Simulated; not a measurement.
**LaIr2: what a change of scf.occupations, scf.max_iter does**

Computed with a plane-wave PAW code (scalar-relativistic, PAW set soft_2): PBEsol, no spin polarisation, 420 eV cutoff, k-mesh 3×3×3. These are the settings of the reference run.

Cell:

```
cell
1.0
     0.0000    0.0000   -7.6374
    -7.6374    0.0000    0.0000
     0.0000    7.6374    0.0000
La Ir
8 16
Direct
  0.7500 0.7500 0.7500
  0.7500 0.2500 0.2500
  0.2500 0.2500 0.7500
  0.2500 0.7500 0.2500
  0.0000 0.0000 0.5000
  0.0000 0.5000 0.0000
  0.5000 0.5000 0.5000
  0.5000 0.0000 0.0000
  0.3750 0.3750 0.1250
  0.3750 0.8750 0.6250
  0.8750 0.8750 0.1250
  0.8750 0.3750 0.6250
  0.1250 0.3750 0.3750
  0.1250 0.8750 0.8750
  0.6250 0.8750 0.3750
  0.6250 0.3750 0.8750
  0.1250 0.1250 0.1250
  0.1250 0.6250 0.6250
  0.6250 0.6250 0.1250
  0.6250 0.1250 0.6250
  0.3750 0.1250 0.3750
  0.3750 0.6250 0.8750
  0.8750 0.6250 0.3750
  0.8750 0.1250 0.8750
```

The reference run of this cell is solved again as a single point with these keys changed:

| key | reference run | changed run |
| --- | --- | --- |
| scf.occupations | {method: gaussian, width: 0.05} | {method: fixed} |
| scf.max_iter | not typed | 50 |

Task: Does this change matter?

Result: 

| quantity | reference run | changed run |
| --- | --- | --- |
| energy, changed less reference (meV an atom) | 0 | 5.9 |
| pressure (GPa) | 0.1 | 0.2 |
| largest force (eV/Å) | 0.00 | 0.00 |
| gap on the mesh (eV) | 0.00 | 0.00 |

The energy moves by 5.9 meV an atom (0.14 eV for the cell). It took 7 iterations from the trained starting density. The change was made on purpose as a fault (fixed occupations whatever the gap); the changed values aren't properties of LaIr2.

Caveats: a single point, atoms not relaxed again.

Time and hardware: 3 timed runs behind this (inputs of 6 to 24 atoms) took 8.5 to 15 s of wall time each, on 8 threads of AMD EPYC 7R43 (Zen 3). Of these: PBEsol single point (24 atoms), 9.3 s; PBEsol cell relaxation (6 atoms), 15 s. Launch command: `dft run input.yaml --threads 8 --pin off --max-ram 14336MiB --backend cpu --events-out ev --progress --plain --runs-dir out`. This isn't a like-for-like benchmark. The hosts were shared, and the program was a development build.
